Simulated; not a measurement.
**BaBCl3: from a guess to a relaxed structure**

Method: DFT PBE, scalar-relativistic, plane waves, PAW. Cutoff 420 eV, Gaussian smearing, Γ-centred meshes. Cell and atoms relax first on a coarse mesh and then on a converged one. In between, the cell is made exact in the group found at 0.06 Å. The steps can't lower the symmetry of their start. No spin polarisation.

A trial structure of BaBCl3 was built thus: random cell by space group and Wyckoff sites (P-4m2, No. 115). Its size is a rough estimate.

```yaml
crystal:
  lattice:
    - [4.40968, 0.00000, 0.00000]
    - [0.00000, 4.40968, 0.00000]
    - [0.00000, 0.00000, 4.61789]
  atoms:
    - { symbol: Ba, position: [0.00000, 0.00000, 0.00000] }
    - { symbol: B, position: [0.00000, 0.00000, 0.50000] }
    - { symbol: Cl, position: [0.00000, 0.50000, 0.19120] }
    - { symbol: Cl, position: [0.50000, 0.00000, 0.80880] }
    - { symbol: Cl, position: [0.50000, 0.50000, 0.50000] }
```

Formation energies are uncorrected and refer to the elements' standard structures at the same level (Cl₂ as a molecule).

Task: What does it relax into?

Result: The symmetry stays P-4m2 (No. 115). The volume per atom grows by 125.4 %, from 18.0 to 40.5 Å³. The shortest distance goes from 2.31 Å (Ba–B) to 2.85 Å (Ba–Cl). The ratio c/a of the conventional cell changes by a factor of 2.73. The energy falls by about 1.9 eV/atom (the start's value is from the coarse mesh). Conventional cell: a = 4.138 Å, c = 11.823 Å. Ba has 4 Cl at 2.85 Å; B has 4 Cl at 2.93 Å (long contacts); around Cl on a site of symmetry 2mm lie 2 Ba at 2.85 Å; Cl on a site of symmetry -4m2 has 4 B at 2.93 Å (long contacts).

Space group P-4m2 (No. 115). a = 4.138 Å, b = 4.138 Å, c = 11.823 Å, α = 90.00°, β = 90.00°, γ = 90.00°
```csv
atom,site,symmetry,x,y,z
Ba,1a,-4m2,0.0000,0.0000,0.0000
B,1d,-4m2,0.0000,0.0000,0.5000
Cl,2g,2mm.,0.0000,0.5000,0.1663
Cl,1c,-4m2,0.5000,0.5000,0.5000
```

Task: How does it come out in energy, and is it a metal?

Result:

* Energy over the elements: −0.497 eV/atom
* Gap on the 8×8×4 mesh of the 5-atom cell: 1.83 eV

The last run used Gaussian smearing of 0.02 eV. No dispersion correction is applied, so the spacing and binding between layers, chains or molecules are poorly described. Kohn–Sham gaps at this level usually fall short of measured ones. A structure relaxed within its symmetry needn't be a true minimum. In all, the 3 runs took 2.7 min on 1 thread of Intel(R) Xeon(R) 6975P-C (Granite Rapids) (shared host). Another cell of BaBCl3 relaxed alike, in Pm-3m, lies 0.40 eV/atom lower, so this cell isn't the stable form at this level.
